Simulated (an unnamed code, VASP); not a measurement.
# CdSe in VASP and in the unnamed code

```
Cd Se
1.0
     4.31442    0.00000    0.00000
    -2.15721    3.81265    0.00000
     0.00000    0.00000   28.00000
Cd Se
1 1
Direct
  0.33490 0.66979 0.50774
  0.66510 0.33021 0.49226
```

Change from the starting cell: strain along x -0.020, atoms relaxed.

Alike in both runs: functional PBE; dispersion D3(BJ); k mesh 9 × 9 × 1; occupations gaussian, width 0.02 eV; no spin polarisation.

The unnamed code relaxed the structure, and its values are those at the end. VASP's run is a single point on that final structure, the one shown.

```csv
,VASP,unnamed code
version,VASP 6.6.1,unnamed code
potentials or method,"VASP PAW PBE potentials, release 64 (Cd, Se)","scalar-relativistic, plane waves, PAW"
plane-wave cutoff (eV),520,420
valence electrons in the cell,18,36
```

```tsv
	VASP	unnamed code	unnamed code less VASP
gap on the k mesh at the Fermi level (eV)	1.30	1.30	0.000
least direct gap on the mesh (eV)	1.30	1.30	0.000
rms of the force components (eV/Å)	0.010	0.002	-0.0076
```

The two sets of potentials don't hold the same shells in valence. The unnamed code warned: «stress_scf_threshold_loose».
